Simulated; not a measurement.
The cell below belongs to a search over invented structures; it isn't taken from experiment.

Input and command of a plane-wave DFT calculation:

```yaml
crystal:
  lattice:
    - [3.24869146, 0.0, 0.0]
    - [0.0, 3.24869146, 0.0]
    - [0.0, 0.0, 9.18868706]
  atoms:
    - { symbol: Ti, position: [0.0, 0.0, 0.0], spin: 1.0 }
    - { symbol: Ti, position: [0.5, 0.5, 0.25], spin: 1.0 }
    - { symbol: Ti, position: [0.0, 0.0, 0.5], spin: 1.0 }
    - { symbol: Ti, position: [0.5, 0.5, 0.75], spin: 1.0 }
    - { symbol: "N", position: [0.0, 0.0, 0.25] }
    - { symbol: "N", position: [0.5, 0.5, 0.5] }
    - { symbol: "N", position: [0.0, 0.0, 0.75] }
    - { symbol: O, position: [0.5, 0.5, 0.0] }
basis:
  ecutwfc: 420
kpoints:
  mp_grid: { grid: [6, 6, 2] }
hamiltonian:
  xc: pbe
scf:
  occupations: { method: gaussian, width: 0.1 }
  lower_state_search: "off"
output:
  forces: true
  stress: true
  eigenvalues: true
  populations: true
magnetization:
  spin_polarized: true
relax:
  adjacent_minimum: "off"
  f_tol: 0.04
  max_steps: 70
  cell: { stress_tol: 0.4 }
```

```bash
dft run input.yaml --threads 1 --pin off --max-ram 2560MiB --backend cpu --events-out ev --progress --plain --runs-dir out
```

Processor: Intel(R) Xeon(R) Processor @ 2.70GHz, 1 thread, on a host shared with other jobs.

Task: How long does it run, and how much memory does it take?

Result: About 3.1 min, peak memory 0.5 GiB. It solves 45 bands at 20 k points (after reduction by symmetry) with about 1477 plane waves (on the last cell), in 111 SCF iterations over 8 ionic steps.
